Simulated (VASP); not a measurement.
Set up this calculation in VASP 6.6.1, as the native input.

| Item | Value |
| --- | --- |
| Task | relaxation of the atoms |
| Functional | PBE |
| Potentials or basis | VASP PAW PBE potentials, release 64 (O, C) |
| Cutoff | 400 eV |
| k mesh | 1 × 1 × 1 |
| Occupations | gaussian, width 0.01 eV |
| Spin | no spin polarisation |
| Atoms held fixed (from 0) | [0] |
| Further INCAR settings | ALGO = Normal; EDIFF = 1e-06; ISYM = 0; IBRION = 2; EDIFFG = -0.03; NSW = 120 |

The structure of O2C lies in POSCAR:

```
CO2
1.0
   12.1554342666      0.0000000000      0.0000000000
    0.0000000000     12.6554342666      0.0000000000
    0.0000000000      0.0000000000     13.1554342666
O C
2 1
Selective dynamics
Direct
    0.4862752546      0.5649009670      0.4370815809  F F F
    0.5137244403      0.4430003210      0.5629181160  T T T
    0.5000003051      0.5039513278      0.5000003031  T T T
```

One way to write it, as run:

INCAR

```
  ALGO = Normal
  EDIFF = 1E-6
  EDIFFG = -0.03
  ENCUT = 400
  GGA = PE
  IBRION = 2
  ISIF = 2
  ISMEAR = 0
  ISYM = 0
  LASPH = T
  LCHARG = F
  LREAL = F
  LWAVE = F
  NELM = 60
  NSW = 120
  PREC = Accurate
  SIGMA = 0.01
```

KPOINTS

```
k-points
0
Gamma
  1 1 1
```

Potentials or basis: VASP PAW PBE potentials, release 64 (O, C).

The run is started by

```bash
$ cat potpaw_PBE.64/O/POTCAR potpaw_PBE.64/C/POTCAR > POTCAR
$ mpirun -np 1 vasp_gam > vasp.out
```

Results of the run:

```json
{"Energy gained by relaxing": "40.2 meV/atom", "Ionic steps": "7", "Gap between the frontier levels": "8.04 eV"}
```

Caveat: the standard files for N, O and F lose accuracy on very short bonds.

Wall time 4.7 min on 1 thread of Intel(R) Xeon(R) 6975P-C (Granite Rapids) (shared host), peak memory 1.2 GiB.
